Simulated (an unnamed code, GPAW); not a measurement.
**Geometry or basis: what sets the conductance of cyanobenzenedithiol between two Ag chains**

How well does cyanobenzenedithiol between two Ag chains conduct once its atoms have relaxed, and how much do cheaper levels lose?

Program: GPAW 26.7.0 and the unnamed code. Level of theory: unnamed-code plane waves; relaxation of the junction with the lead ends held, in the first sound run; inputs show where later runs differ. Results are calculated unless marked as measured.

### 1. Set-up

The cell holds 27 atoms: 14 Ag, 2 S, 7 C, 3 H and 1 N. Cell: a = 14.353 Å, b = 9.241 Å, c = 42.862 Å, α = 90.0°, β = 90.0°, γ = 90.0°. Regions: left lead, 7 atoms (7 Ag); channel, 13 atoms (2 S, 7 C, 3 H and 1 N); right lead, 7 atoms (7 Ag). Vacuum lies along a and b. The structure is stacked along c, and the current runs across the ab planes.

### 2. Relaxation

Transmission follows bond lengths closely, so the atoms between the held lead ends are relaxed first, from a slightly shaken start that lets symmetry break.

File input.yaml:

```yaml
crystal:
  lattice:
    - [14.3526448513, 0.0, 0.0]
    - [0.0, 9.24114002, 0.0]
    - [0.0, 0.0, 42.8619805819]
  atoms:
    - { symbol: Ag, position: [0.5, 0.5, 0.0310298307] }
    - { symbol: Ag, position: [0.5, 0.5, 0.093089492] }
    - { symbol: Ag, position: [0.5, 0.5, 0.1551491534] }
    - { symbol: Ag, position: [0.5, 0.5, 0.2172088147] }
    - { symbol: Ag, position: [0.5, 0.5, 0.2792684761] }
    - { symbol: Ag, position: [0.5026220566, 0.502522098, 0.342003478] }
    - { symbol: Ag, position: [0.4977380231, 0.5028146442, 0.4032700996] }
    - { symbol: S, position: [0.3744689363, 0.651949543, 0.4245852911] }
    - { symbol: C, position: [0.3738270832, 0.6407296431, 0.4655026391] }
    - { symbol: H, position: [0.5225593866, 0.6444831767, 0.470235831] }
    - { symbol: H, position: [0.2219199452, 0.6422173734, 0.4707708396] }
    - { symbol: C, position: [0.4610738221, 0.6376415275, 0.4824508559] }
    - { symbol: C, position: [0.2924282647, 0.6419256431, 0.4819719002] }
    - { symbol: C, position: [0.4623929221, 0.6414463584, 0.5138516693] }
    - { symbol: C, position: [0.2936563942, 0.6319467934, 0.5153630553] }
    - { symbol: H, position: [0.2253651331, 0.6399750497, 0.5278184914] }
    - { symbol: C, position: [0.5518463551, 0.6344587234, 0.5312457777] }
    - { symbol: C, position: [0.3802719556, 0.6326697076, 0.5325588277] }
    - { symbol: "N", position: [0.6231135044, 0.6353756325, 0.5424067967] }
    - { symbol: S, position: [0.3702717808, 0.6314288638, 0.5741722387] }
    - { symbol: Ag, position: [0.5016280256, 0.5049816584, 0.5960266776] }
    - { symbol: Ag, position: [0.5018081166, 0.5022751096, 0.6587246528] }
    - { symbol: Ag, position: [0.5, 0.5, 0.7207315239] }
    - { symbol: Ag, position: [0.5, 0.5, 0.7827911853] }
    - { symbol: Ag, position: [0.5, 0.5, 0.8448508466] }
    - { symbol: Ag, position: [0.5, 0.5, 0.906910508] }
    - { symbol: Ag, position: [0.5, 0.5, 0.9689701693] }
kpoints:
  mp_grid: { grid: [1, 1, 2] }
hamiltonian:
  xc: pbe
scf:
  occupations: { method: fermi_dirac, width: 0.1 }
relax:
  f_tol: 0.03
  max_steps: 80
  constraints: [{ sites: [0, 1, 2, 3, 4, 22, 23, 24, 25, 26] }]
```

Started as:

```sh
$ dft run input.yaml --threads 4 --pin off --max-ram 8192MiB --backend cpu --events-out ev --progress --plain --runs-dir out
```

Numbers of over 12 decimals in the logs are rounded to 6 here.

Output:

```text
Engine: dft, aarch64-unknown-linux-gnu
Pseudopotentials: kind: paw
Pseudopotential: Ag, paw, valence charge 19, recommended cutoff 420 eV (normal), Ag.paw
Pseudopotential: S, paw, valence charge 6, recommended cutoff 420 eV (normal), S.paw
Pseudopotential: C, paw, valence charge 4, recommended cutoff 420 eV (normal), C.paw
Pseudopotential: H, paw, valence charge 1, recommended cutoff 420 eV (normal), H.paw
Pseudopotential: N, paw, valence charge 5, recommended cutoff 420 eV (normal), N.paw
Functional definition: PBE
  parameter kappa = 0.804
  parameter beta = 0.066725
  exchange = pbe_x(kappa = kappa, mu = beta*pi^2/3)
  correlation = pbe_c(beta = beta)
Crystal: 27 atoms, lattice volume = 5684.990 Å³
Basis set: ecut = 420 eV, 111191 PW (Γ), exchange–correlation on 192×128×576 points (8 copies of the dense FFT grid, shifted against one another)
Bands: 189, of which v1, the nominal top of the filled ones, is band 157 counted from 1 (156 counted from 0)
Symmetry: 1 space group operations
Space group: P1 (ITA 1), of the structure as read, at distance tolerance 1.8e-4 Å
k-points: 2
Non-local potential: Ag, projectors of the file, l = 0: 3, l = 1: 2, l = 2: 2, l = 3: 1
Non-local potential: S, projectors of the file, l = 0: 2, l = 1: 2, l = 2: 2
Non-local potential: C, projectors of the file, l = 0: 2, l = 1: 2, l = 2: 1
Non-local potential: H, projectors of the file, l = 0: 2, l = 1: 1
Non-local potential: N, projectors of the file, l = 0: 2, l = 1: 2, l = 2: 1
PAW form: soft (Blöchl's): semilocal exchange-correlation on the pseudo side does not see the compensation charge
PAW one-centre angular grid: Ag, 590 points (default); XC on 64 Gauss nodes
PAW one-centre angular grid: S, 110 points (default); XC on 64 Gauss nodes
PAW one-centre angular grid: C, 110 points (default); XC on 64 Gauss nodes
PAW one-centre angular grid: H, 110 points (default); XC on 64 Gauss nodes
PAW one-centre angular grid: N, 110 points (default); XC on 64 Gauss nodes
Initial density: superposition of atomic densities (neutral atoms: chi_scale 0, normalization atom), corrected by the library's trained network
Initial wavefunctions: pseudopotential atomic-orbital guess
Functional: x = pbe(κ = 0.804, μ = 0.219515), c = pbe(β = 0.066725)
SCF iter   1: F=—  HF=-110238.537321 eV  |F-HF|=—  |Δ(HF+E_count)|=         —  Δρ=1.34e-3  dr2=6.05e-1  ethr=1.77e-3  ⟨swp⟩=10.0  Hψ=1734  notcnv=0  defer=23
preconditioner: auto → LDOS  [insulator: Δε(μ)=0.224 eV  Ē_g=7.061 eV  σ=0.100 eV  W_gap=0.51  n_scr=480 (ndim 8)  ℏωp=6.9 eV  f_vac=0.834  D(μ)=7.52/eV (n_scr^D=12)  ε∞_Penn≈2.0  β→1.0]
SCF iter   2: F=—  HF=-110238.567457 eV  |F-HF|=—  |Δ(HF+E_count)|=   3.01e-2  Δρ=1.81e-3  dr2=2.22e-1  ethr=1.93e-4  ⟨swp⟩=2.0  Hψ=668  notcnv=0  defer=34
SCF iter   3: F=—  HF=-110238.521096 eV  |F-HF|=—  |Δ(HF+E_count)|=   4.64e-2  Δρ=4.64e-4  dr2=2.18e-2  ethr=7.07e-5  ⟨swp⟩=2.5  Hψ=560  notcnv=0  defer=34
SCF iter   4: F=—  HF=-110238.520999 eV  |F-HF|=—  |Δ(HF+E_count)|=   9.70e-5  Δρ=2.65e-4  dr2=6.14e-3  ethr=6.94e-6  ⟨swp⟩=2.0  Hψ=580  notcnv=0  defer=33
SCF iter   5: F=—  HF=-110238.520144 eV  |F-HF|=—  |Δ(HF+E_count)|=   8.56e-4  Δρ=5.89e-5  dr2=6.41e-4  ethr=1.96e-6  ⟨swp⟩=2.0  Hψ=530  notcnv=0  defer=33
SCF iter   6: F=—  HF=-110238.520250 eV  |F-HF|=—  |Δ(HF+E_count)|=   1.06e-4  Δρ=3.29e-5  dr2=1.95e-4  ethr=2.04e-7  ⟨swp⟩=2.0  Hψ=508  notcnv=0  defer=33
SCF iter   7: F=—  HF=-110238.520277 eV  |F-HF|=—  |Δ(HF+E_count)|=   2.69e-5  Δρ=1.69e-5  dr2=5.12e-5  ethr=6.21e-8  ⟨swp⟩=3.0  Hψ=540  notcnv=0  defer=33
SCF iter   8: F=-110238.520269 eV  HF=-110238.520272 eV  |F-HF|=2.91e-6  |Δ(HF+E_count)|=   4.82e-6  Δρ=8.08e-6  dr2=1.04e-5  ethr=7.17e-9  ⟨swp⟩=4.0  Hψ=1205  notcnv=0
SCF 1 converged in 8 iterations: F = -110238.520269 eV  dr2 = 1.04e-5
  greatest PAW one-centre occupation: 1.000 electrons in one spin orbital (limit 2), on the Ag atom at site 5 (counted from 0), in its partial waves of l = 0
relax step   1: F+E_penalty+E_count = -110238.52026927 eV  Δ(F+E_penalty+E_count) = +0.000e0 eV  max|allowed force component| = 5.000e0 eV/Å  Δτ_max = 0.0000 Å  (8 SCF iters, dr2 threshold 2.25e-5 eV, accepted)
Initial density: handed on by an earlier stage of this run
Initial wavefunctions: those handed on with the density
iter 1 solved again at ethr=2.51e-4 eV; its pass at ethr=3.10e-3 eV (dr2=7.87e-1 eV) is discarded
SCF iter   1: F=—  HF=-110239.248824 eV  |F-HF|=—  |Δ(HF+E_count)|=         —  Δρ=4.82e-3  dr2=8.21e-1  ethr=2.51e-4  ⟨swp⟩=2.0  Hψ=1475  notcnv=0  defer=28
preconditioner: auto → LDOS  [metal: Δε(μ)=0.184 eV  Ē_g=7.145 eV  σ=0.100 eV  W_gap=0.43  n_scr=480 (ndim 8)  ℏωp=7.0 eV  f_vac=0.835  D(μ)=8.18/eV (n_scr^D=12)  β→1.0]
SCF iter   2: F=—  HF=-110239.184886 eV  |F-HF|=—  |Δ(HF+E_count)|=   6.39e-2  Δρ=2.64e-3  dr2=5.35e-1  ethr=2.51e-4  ⟨swp⟩=3.5  Hψ=803  notcnv=0  defer=28
SCF iter   3: F=—  HF=-110239.037528 eV  |F-HF|=—  |Δ(HF+E_count)|=   1.47e-1  Δρ=1.20e-3  dr2=1.03e-1  ethr=1.70e-4  ⟨swp⟩=3.0  Hψ=856  notcnv=0  defer=29
SCF iter   4: F=—  HF=-110239.021473 eV  |F-HF|=—  |Δ(HF+E_count)|=   1.61e-2  Δρ=4.66e-4  dr2=1.44e-2  ethr=3.27e-5  ⟨swp⟩=3.0  Hψ=576  notcnv=0  defer=29
SCF iter   5: F=—  HF=-110239.020228 eV  |F-HF|=—  |Δ(HF+E_count)|=   1.25e-3  Δρ=1.18e-4  dr2=8.72e-4  ethr=4.57e-6  ⟨swp⟩=2.0  Hψ=564  notcnv=0  defer=29
SCF iter   6: F=—  HF=-110239.020264 eV  |F-HF|=—  |Δ(HF+E_count)|=   3.58e-5  Δρ=3.69e-5  dr2=1.11e-4  ethr=2.78e-7  ⟨swp⟩=2.0  Hψ=551  notcnv=0  defer=29
SCF iter   7: F=-110239.020305 eV  HF=-110239.020305 eV  |F-HF|=3.42e-7  |Δ(HF+E_count)|=   4.08e-5  Δρ=1.49e-5  dr2=2.32e-5  ethr=3.18e-8  ⟨swp⟩=2.0  Hψ=1253  notcnv=0
SCF 2 converged in 7 iterations: F = -110239.020305 eV  dr2 = 2.32e-5
  greatest PAW one-centre occupation: 1.000 electrons in one spin orbital (limit 2), on the Ag atom at site 6 (counted from 0), in its partial waves of l = 0
relax step   2: F+E_penalty+E_count = -110239.02030490 eV  Δ(F+E_penalty+E_count) = -5.000e-1 eV  max|allowed force component| = 1.508e0 eV/Å  Δτ_max = 0.1929 Å  (7 SCF iters, dr2 threshold 1.00e-4 eV, accepted)
SCF iter   1: F=—  HF=-110239.359773 eV  |F-HF|=—  |Δ(HF+E_count)|=         —  Δρ=4.03e-3  dr2=5.27e-1  ethr=1.62e-3  ⟨swp⟩=4.0  Hψ=984  notcnv=0  defer=26
preconditioner: auto → LDOS  [metal: Δε(μ)=0.197 eV  Ē_g=7.022 eV  σ=0.100 eV  W_gap=0.46  n_scr=480 (ndim 8)  ℏωp=6.9 eV  f_vac=0.835  D(μ)=8.00/eV (n_scr^D=12)  β→1.0]
SCF iter   2: F=—  HF=-110239.306818 eV  |F-HF|=—  |Δ(HF+E_count)|=   5.30e-2  Δρ=2.14e-3  dr2=3.24e-1  ethr=1.68e-4  ⟨swp⟩=3.0  Hψ=863  notcnv=0  defer=34
[...]
relax step  28: F+E_penalty+E_count = -110239.70684906 eV  Δ(F+E_penalty+E_count) = -1.115e-2 eV  max|allowed force component| = 7.972e-2 eV/Å  Δτ_max = 0.1931 Å  (9 SCF iters, dr2 threshold 9.74e-6 eV, accepted)
relax step  29: F+E_penalty+E_count = -110239.71533167 eV  Δ(F+E_penalty+E_count) = -8.483e-3 eV  max|allowed force component| = 8.535e-2 eV/Å  Δτ_max = 0.1980 Å  (10 SCF iters, dr2 threshold 2.05e-6 eV, accepted)
relax step  30: F+E_penalty+E_count = -110239.72228379 eV  Δ(F+E_penalty+E_count) = -6.952e-3 eV  max|allowed force component| = 1.564e-1 eV/Å  Δτ_max = 0.1965 Å  (10 SCF iters, dr2 threshold 2.35e-6 eV, accepted)
relax step  31: F+E_penalty+E_count = -110239.72736501 eV  Δ(F+E_penalty+E_count) = -5.081e-3 eV  max|allowed force component| = 1.322e-1 eV/Å  Δτ_max = 0.1930 Å  (9 SCF iters, dr2 threshold 2.45e-5 eV, accepted)
relax step  32: F+E_penalty+E_count = -110239.73240992 eV  Δ(F+E_penalty+E_count) = -5.045e-3 eV  max|allowed force component| = 1.247e-1 eV/Å  Δτ_max = 0.1829 Å  (9 SCF iters, dr2 threshold 1.25e-5 eV, accepted)
relax step  33: F+E_penalty+E_count = -110239.73701123 eV  Δ(F+E_penalty+E_count) = -4.601e-3 eV  max|allowed force component| = 7.677e-2 eV/Å  Δτ_max = 0.1995 Å  (9 SCF iters, dr2 threshold 1.11e-5 eV, accepted)
relax step  34: F+E_penalty+E_count = -110239.73915752 eV  Δ(F+E_penalty+E_count) = -2.146e-3 eV  max|allowed force component| = 6.132e-2 eV/Å  Δτ_max = 0.1440 Å  (9 SCF iters, dr2 threshold 2.24e-6 eV, accepted)
relax step  35: F+E_penalty+E_count = -110239.74019988 eV  Δ(F+E_penalty+E_count) = -1.042e-3 eV  max|allowed force component| = 6.694e-2 eV/Å  Δτ_max = 0.1267 Å  (9 SCF iters, dr2 threshold 1.43e-6 eV, accepted)
relax step  36: F+E_penalty+E_count = -110239.74059512 eV  Δ(F+E_penalty+E_count) = -3.952e-4 eV  max|allowed force component| = 3.999e-2 eV/Å  Δτ_max = 0.0551 Å  (7 SCF iters, dr2 threshold 2.86e-6 eV, accepted)
SCF iter   1: F=—  HF=-110239.743277 eV  |F-HF|=—  |Δ(HF+E_count)|=         —  Δρ=6.46e-4  dr2=1.19e-2  ethr=2.70e-5  ⟨swp⟩=3.5  Hψ=742  notcnv=0  defer=31
preconditioner: auto → LDOS  [metal: Δε(μ)=0.134 eV  Ē_g=7.039 eV  σ=0.100 eV  W_gap=0.32  n_scr=480 (ndim 8)  ℏωp=6.9 eV  f_vac=0.835  D(μ)=10.17/eV (n_scr^D=16)  β→1.0]
SCF iter   2: F=—  HF=-110239.741287 eV  |F-HF|=—  |Δ(HF+E_count)|=   1.99e-3  Δρ=2.59e-4  dr2=4.77e-3  ethr=3.80e-6  ⟨swp⟩=3.0  Hψ=660  notcnv=0  defer=31
SCF iter   3: F=—  HF=-110239.739740 eV  |F-HF|=—  |Δ(HF+E_count)|=   1.55e-3  Δρ=4.92e-5  dr2=1.54e-4  ethr=1.52e-6  ⟨swp⟩=3.0  Hψ=567  notcnv=0  defer=31
SCF iter   4: F=—  HF=-110239.739779 eV  |F-HF|=—  |Δ(HF+E_count)|=   3.86e-5  Δρ=1.44e-5  dr2=1.30e-5  ethr=4.90e-8  ⟨swp⟩=3.0  Hψ=670  notcnv=0  defer=31
SCF iter   5: F=—  HF=-110239.740917 eV  |F-HF|=—  |Δ(HF+E_count)|=   1.14e-3  Δρ=5.32e-6  dr2=2.16e-6  ethr=4.15e-9  ⟨swp⟩=2.0  Hψ=636  notcnv=0  defer=31
SCF iter   6: F=—  HF=-110239.740919 eV  |F-HF|=—  |Δ(HF+E_count)|=   2.53e-6  Δρ=3.39e-6  dr2=9.19e-7  ethr=6.89e-10  ⟨swp⟩=2.0  Hψ=653  notcnv=0  defer=31
SCF iter   7: F=—  HF=-110239.740920 eV  |F-HF|=—  |Δ(HF+E_count)|=   1.15e-6  Δρ=1.56e-6  dr2=2.96e-7  ethr=2.93e-10  ⟨swp⟩=2.0  Hψ=585  notcnv=0  defer=31
SCF iter   8: F=-110239.740921 eV  HF=-110239.740921 eV  |F-HF|=8.73e-8  |Δ(HF+E_count)|=   6.47e-7  Δρ=8.08e-7  dr2=9.01e-8  ethr=3.18e-11  ⟨swp⟩=4.0  Hψ=1211  notcnv=0
SCF 37 converged in 8 iterations: F = -110239.740921 eV  dr2 = 9.01e-8
relax step  37: F+E_penalty+E_count = -110239.74092105 eV  Δ(F+E_penalty+E_count) = -3.259e-4 eV  max|allowed force component| = 2.442e-2 eV/Å  Δτ_max = 0.0202 Å  (8 SCF iters, accepted)
SCF converged after 8 iterations
Free energy (F): -110239.740921 eV
Harris-Foulkes:  -110239.740921 eV  (|F-HF|=8.73e-8)
Internal energy: -110239.429966 eV  (E = F + TS)
E sigma→0 (E₀):  -110239.585444 eV
Entropy (-TS):   -0.310955 eV (-11.517 meV/atom)
Fermi energy:    -3.875106 eV
--- Per-component energies (eV) ---
  E_band       = -9071.728727
  E_kinetic    = 8402.404179
  E_local      = -121737.830932  (includes V_loc(G=0)·N_el)
  E_nonlocal   = 1446.511424
  E_hartree    = 56326.660111
  E_xc         = -3169.651841
  E_vxc        = -3938.347615  (∫ρ·V_xc dr)
  E_paw        = -56685.664307  (= ΣΔE_a)
  E_vpaw       = -5897.786243  (= ΣTr[D̂ρ^β])
  E_aug_tail   = 0.000475  (compensation charges beyond the density's cutoff)
  E_ewald      = 5178.140925
  E_smearing   = -0.310955  (= −TS)
  E_closure    = 0.000000  (closes the sum)
  Σ components = -110239.740921   (vs F -110239.740921, Δ=0.00e0)
--- Forces (eV/Å), atoms counted from 1 ---
  atom   1  Ag    -0.00049087    -0.00006487     0.00887797
  atom   2  Ag     0.00041987     0.00006504    -0.00655957
  atom   3  Ag     0.01216528     0.00159650     0.01170831
  atom   4  Ag    -0.03253607    -0.00471064    -0.00725956
  atom   5  Ag     0.01840488     0.00577072     0.22157421
  atom   6  Ag     0.00022488     0.00008642    -0.00022859
  atom   7  Ag     0.00111689    -0.00168460    -0.00355819
  atom   8  S     -0.01465812    -0.00065484     0.02208003
  atom   9  C      0.01760328    -0.00462460    -0.01407909
  atom  10  H     -0.00227736    -0.00007660     0.00334481
  atom  11  H      0.00084234     0.00236627     0.00220397
  atom  12  C     -0.00384655     0.00399139    -0.00491504
  atom  13  C     -0.00346977     0.00048920     0.00745830
  atom  14  C     -0.00059901    -0.01135373    -0.00259569
  atom  15  C      0.00413008    -0.00701814    -0.01054983
  atom  16  H      0.00020365    -0.00038370    -0.00187830
  atom  17  C      0.00822242     0.00552786    -0.00166003
  atom  18  C     -0.01471203     0.01409850     0.02441895
  atom  19  N     -0.00611597    -0.00363186    -0.00113092
  atom  20  S      0.01199130    -0.00344619    -0.02185691
  atom  21  Ag    -0.00070913     0.00039653     0.00171830
  atom  22  Ag    -0.00201078     0.00083261    -0.00325000
  atom  23  Ag     0.03814010     0.00783206    -0.25816714
  atom  24  Ag    -0.04242302    -0.00697398     0.06949820
  atom  25  Ag     0.00970152     0.00152354    -0.04715193
  atom  26  Ag     0.00100555     0.00016329     0.02699418
  atom  27  Ag    -0.00037918    -0.00005924    -0.01504297
  max |Σ_I F_I| component: 5.69e-5 eV/Å
--- Relaxed structure (37 steps of the walk, 37 accepted, 0 SCFs on fresh bases) ---
  F+E_penalty+E_count = -110239.74092105 eV   max|allowed force component| = 2.442e-2 eV/Å
  atoms:
    - { symbol: Ag, position: [0.5, 0.5, 0.031030] }
    - { symbol: Ag, position: [0.5, 0.5, 0.093089] }
    - { symbol: Ag, position: [0.5, 0.5, 0.155149] }
    - { symbol: Ag, position: [0.5, 0.5, 0.217209] }
    - { symbol: Ag, position: [0.5, 0.5, 0.279268] }
    - { symbol: Ag, position: [0.404396, 0.479235, 0.332484] }
    - { symbol: Ag, position: [0.505292, 0.505839, 0.384636] }
    - { symbol: S, position: [0.597355, 0.527553, 0.430920] }
    - { symbol: C, position: [0.536864, 0.514935, 0.465987] }
    - { symbol: H, position: [0.664487, 0.541600, 0.492291] }
    - { symbol: H, position: [0.396839, 0.485345, 0.448189] }
    - { symbol: C, position: [0.589380, 0.525958, 0.493756] }
    - { symbol: C, position: [0.439347, 0.494460, 0.469194] }
    - { symbol: C, position: [0.547177, 0.517340, 0.523141] }
    - { symbol: C, position: [0.397403, 0.485805, 0.498151] }
    - { symbol: H, position: [0.322290, 0.470031, 0.499698] }
    - { symbol: C, position: [0.602385, 0.528809, 0.550509] }
    - { symbol: C, position: [0.448432, 0.496606, 0.526490] }
    - { symbol: N, position: [0.642195, 0.537119, 0.574313] }
    - { symbol: S, position: [0.387257, 0.484620, 0.561211] }
    - { symbol: Ag, position: [0.497234, 0.504752, 0.604458] }
    - { symbol: Ag, position: [0.427683, 0.481778, 0.663533] }
    - { symbol: Ag, position: [0.5, 0.5, 0.720732] }
    - { symbol: Ag, position: [0.5, 0.5, 0.782791] }
    - { symbol: Ag, position: [0.5, 0.5, 0.844851] }
    - { symbol: Ag, position: [0.5, 0.5, 0.906911] }
    - { symbol: Ag, position: [0.5, 0.5, 0.968970] }
```

Wall time 41 min (4 threads of Arm Neoverse N1, shared host); peak memory 6 GiB.

Step by step (22 of 37):

| step | energy less that of the first step (eV) | largest force component (eV/Å) |
| --- | --- | --- |
| 1 | 0.0000 | 4.9998 |
| 3 | -0.6779 | 0.9628 |
| 4 | -0.7662 | 0.7173 |
| 6 | -0.8703 | 0.1740 |
| 8 | -0.9386 | 0.0999 |
| 10 | -0.9805 | 0.1742 |
| 11 | -0.9897 | 0.1152 |
| 13 | -1.0079 | 0.1736 |
| 15 | -1.0154 | 0.1572 |
| 16 | -1.0202 | 0.1357 |
| 18 | -1.0261 | 0.0652 |
| 20 | -1.0354 | 0.1732 |
| 22 | -1.0590 | 0.3589 |
| 23 | -1.0835 | 0.2995 |
| 25 | -1.1416 | 0.2225 |
| 27 | -1.1754 | 0.1405 |
| 28 | -1.1866 | 0.0797 |
| 30 | -1.2020 | 0.1564 |
| 32 | -1.2121 | 0.1247 |
| 34 | -1.2189 | 0.0613 |
| 35 | -1.2199 | 0.0669 |
| 37 | -1.2207 | 0.0244 |

The atoms that moved most (Å):

| atom | dx | dy | dz | length |
| --- | --- | --- | --- | --- |
| S8 | 3.199 | -1.150 | 0.272 | 3.410 |
| H11 | 2.511 | -1.450 | -0.968 | 3.056 |
| C9 | 2.340 | -1.162 | 0.021 | 2.613 |
| C13 | 2.109 | -1.363 | -0.548 | 2.570 |
| H10 | 2.037 | -0.951 | 0.945 | 2.439 |
| H16 | 1.391 | -1.570 | -1.205 | 2.420 |
| C12 | 1.842 | -1.032 | 0.485 | 2.166 |
| C15 | 1.489 | -1.351 | -0.738 | 2.141 |

This step gave:

| Quantity | Value |
| --- | --- |
| free energy | -110239.7409 eV |
| smearing term TS | 0.3110 eV |
| symmetry operations | 1 |

The relaxation lowered the energy of the cell by 1.22 eV.

[end of part 1 of 4]

[Logs are printed without paths, hosts, clocks, repeated set-up lines and the standing remarks that a program may print on its own settings, such as how far it seeks lower states.]

[Hosts, paths, dates, database ids (printed as entryN), source tags and the programs' standing remarks are cut or masked in the printed files.]
